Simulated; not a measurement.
# H started at a second open point in bixbyite In2O3, 81 atoms, charge −1

The calculation used DFT, PBEsol, PAW, plane waves.

Command:

```sh
dft run in.yaml --threads 8 --pin off --max-ram 118750MiB --runs-dir r --events-out ev --progress --plain --backend cuda --devices 0, --max-vram 170GiB
```

The input less its lattice and atoms:

```yaml
crystal:
  symmetry: { detect: false }
kpoints:
  mp_grid: { grid: [1, 1, 1], shift: [0.25, 0.25, 0.25] }
hamiltonian:
  xc: pbesol
total_charge: -1
scf:
  occupations: { method: fermi_dirac, width: 0.01 }
relax:
  f_tol: 0.03
  max_steps: 80
  escape_saddle: false
  adjacent_minimum: "off"
output:
  forces: true
  eigenvalues: true
  populations: true
  charged_corrections: { epsilon: 9 }
```

Start:

```
In O H
1.0
    10.16144    0.00000    0.00000
     0.00000   10.16144    0.00000
     0.00000    0.00000   10.16144
In O H
32 48 1
Direct
  0.25086 0.24891 0.24840
  0.46464 0.00048 0.24959
  0.03989 0.00013 0.75245
  0.25056 0.46592 0.00092
  0.75225 0.03512 0.99843
  0.00048 0.24665 0.46872
  0.00071 0.74988 0.03415
  0.03161 0.50161 0.25298
  0.24987 0.03464 0.50143
  0.50009 0.25100 0.03485
  0.53791 0.50028 0.25004
  0.75159 0.53421 0.99869
  0.25054 0.96638 0.99933
  0.49724 0.25253 0.53392
  0.53677 0.00072 0.74999
  0.96096 0.00122 0.25049
  0.74741 0.25136 0.24679
  0.74903 0.46515 0.49842
  0.25450 0.53658 0.49631
  0.99786 0.74943 0.53802
  0.99997 0.24791 0.96313
  0.25027 0.74793 0.24945
  0.49738 0.74621 0.47082
  0.25130 0.24856 0.74575
  0.47051 0.49943 0.75014
  0.74883 0.74798 0.75028
  0.25133 0.74977 0.74994
  0.75014 0.74865 0.24617
  0.75566 0.24855 0.75085
  0.97117 0.50097 0.74828
  0.75092 0.96765 0.50006
  0.50114 0.75243 0.96747
  0.39018 0.15555 0.38398
  0.61008 0.34507 0.38086
  0.10874 0.15431 0.61829
  0.38421 0.39054 0.15382
  0.38205 0.61111 0.34404
  0.61950 0.10971 0.15604
  0.15526 0.38150 0.38792
  0.34621 0.38137 0.61206
  0.15470 0.61770 0.10768
  0.11287 0.34688 0.11711
  0.11889 0.11055 0.34788
  0.34461 0.11806 0.10930
  0.61253 0.65162 0.11610
  0.39326 0.85023 0.11884
  0.84734 0.88257 0.11113
  0.65506 0.38237 0.10959
  0.88514 0.11174 0.84473
  0.65344 0.11839 0.60859
  0.84671 0.12015 0.38869
  0.38447 0.10936 0.65230
  0.89221 0.34555 0.61954
  0.88811 0.15231 0.11661
  0.88484 0.38820 0.34867
  0.88092 0.60804 0.15661
  0.10792 0.84389 0.88590
  0.11635 0.61025 0.65375
  0.11724 0.39005 0.84851
  0.10929 0.65772 0.38454
  0.61824 0.89147 0.34591
  0.11630 0.89142 0.15103
  0.34793 0.88355 0.39006
  0.15467 0.88210 0.61094
  0.34504 0.61986 0.88989
  0.39253 0.34185 0.87984
  0.61204 0.15321 0.88547
  0.15364 0.11781 0.88432
  0.88941 0.65412 0.88365
  0.88010 0.89039 0.65491
  0.65305 0.88215 0.89042
  0.61210 0.84673 0.61713
  0.38979 0.65531 0.61437
  0.89016 0.84675 0.38441
  0.61930 0.61079 0.84486
  0.61877 0.38947 0.65635
  0.38220 0.88975 0.84451
  0.84591 0.62006 0.61112
  0.65607 0.61590 0.39239
  0.84696 0.38514 0.89310
  0.50018 0.50196 0.50109
```

Steps:

```
 step  energy less the first (eV)  largest force component (eV/Å)
start                       0.000                           1.226
    1                      -0.594                           0.383
    2                      -0.750                           0.242
    3                      -0.767                           0.043
    4                      -0.769                           0.030
    5                      -0.776                           0.081
    6                      -0.802                           0.152
    7                      -0.866                           0.194
    8                      -0.954                           0.202
    9                      -1.040                           0.183
   10                      -1.128                           0.239
   11                      -1.176                           0.148
   12                      -1.208                           0.039
   13                      -1.212                           0.015
```

End:

```xyz
81
Lattice="10.1614 0.0000 0.0000 0.0000 10.1614 0.0000 0.0000 0.0000 10.1614" Properties=species:S:1:pos:R:3 pbc="T T T"
In    2.5854    2.5807    2.5797
In    4.7566    0.0228    2.5502
In    0.3494    0.0011    7.6284
In    2.5558    4.7519    0.0219
In    7.6340    0.3447    0.0000
In    0.0275    2.5512    4.7509
In    0.0057    7.6293    0.3438
In    0.3739    5.1015    2.5550
In    2.5606    0.3692    5.1006
In    5.1062    2.5560    0.3682
In    5.3984    5.0236    2.6634
In    7.6129    5.4303    0.0298
In    2.5703    9.8370   10.1563
In    5.0283    2.6643    5.3928
In    5.4349    0.0308    7.6072
In    9.8417   10.1572    2.5647
In    7.6892    2.5361    2.5314
In    7.6663    4.7319    5.0896
In    2.6690    5.3938    5.0227
In    0.0355    7.6082    5.4293
In    0.0005    2.5656    9.8360
In    2.5370    7.6846    2.5352
In    5.0952    7.6616    4.7310
In    2.5407    2.5324    7.6836
In    4.7366    5.0906    7.6606
In    7.6289    7.6243    7.6233
In    2.5596    7.6182    7.6081
In    7.6228    7.6090    2.5540
In    7.6137    2.5550    7.6172
In    9.8451    5.0948    7.6312
In    7.6368    9.8405    5.0939
In    5.0995    7.6321    9.8396
O     3.9913    1.5609    3.8850
O     6.3822    3.4340    3.9108
O     1.1206    1.5690    6.3038
O     3.8907    3.9866    1.5599
O     3.9164    6.3775    3.4331
O     6.3094    1.1159    1.5680
O     1.5657    3.8860    3.9857
O     3.4387    3.9118    6.3766
O     1.5737    6.3048    1.1150
O     1.1330    3.5214    1.2225
O     1.2281    1.1284    3.5204
O     3.5261    1.2234    1.1273
O     6.1958    6.6381    1.2278
O     3.9817    8.6389    1.1856
O     8.6027    8.9672    1.1304
O     6.6595    3.8888    1.1561
O     8.9718    1.1314    8.5971
O     6.6429    1.2287    6.1902
O     8.6435    1.1865    3.9761
O     3.8935    1.1571    6.6538
O     9.0669    3.5157    6.3018
O     9.0759    1.5571    1.2007
O     9.0204    3.9755    3.5143
O     8.9772    6.2072    1.5777
O     1.1360    8.5980    8.9662
O     1.2333    6.1912    6.6372
O     1.1912    3.9771    8.6379
O     1.1618    6.6548    3.8880
O     6.3074    9.0622    3.5147
O     1.2063    9.0713    1.5562
O     3.5199    9.0158    3.9745
O     1.5833    8.9725    6.2063
O     3.5203    6.3027    9.0612
O     3.9801    3.5153    9.0147
O     6.2118    1.5787    8.9715
O     1.5618    1.2016    9.0704
O     9.0483    6.6575    8.9714
O     8.9770    9.0436    6.6565
O     6.6621    8.9724    9.0427
O     6.2177    8.6103    6.2826
O     4.0014    6.6622    6.2725
O     9.0613    8.5797    3.8945
O     6.2883    6.2131    8.6094
O     6.2781    3.9968    6.6612
O     3.9001    9.0566    8.5787
O     8.6150    6.2836    6.2121
O     6.6668    6.2735    3.9959
O     8.5844    3.8954    9.0557
H     4.1833    4.1784    4.1776
```

The run converged.

Time: 11 s of wall time on one NVIDIA GB200 with 8 processor threads, on a host shared with other runs; peak host memory 1.9 GiB.

(1) How much energy did the relaxation gain, and which atom moved most?

The one k point has no symmetry partners, which can distort the end along one axis.

Answers

(1) 1.21 eV in 13 steps, from a start with small random displacements (neighbours that lie too close to an added atom are first pushed off); atom 81 (H) moved 1.58 Å, the median atom 0.04 Å (drift of the whole cell removed).
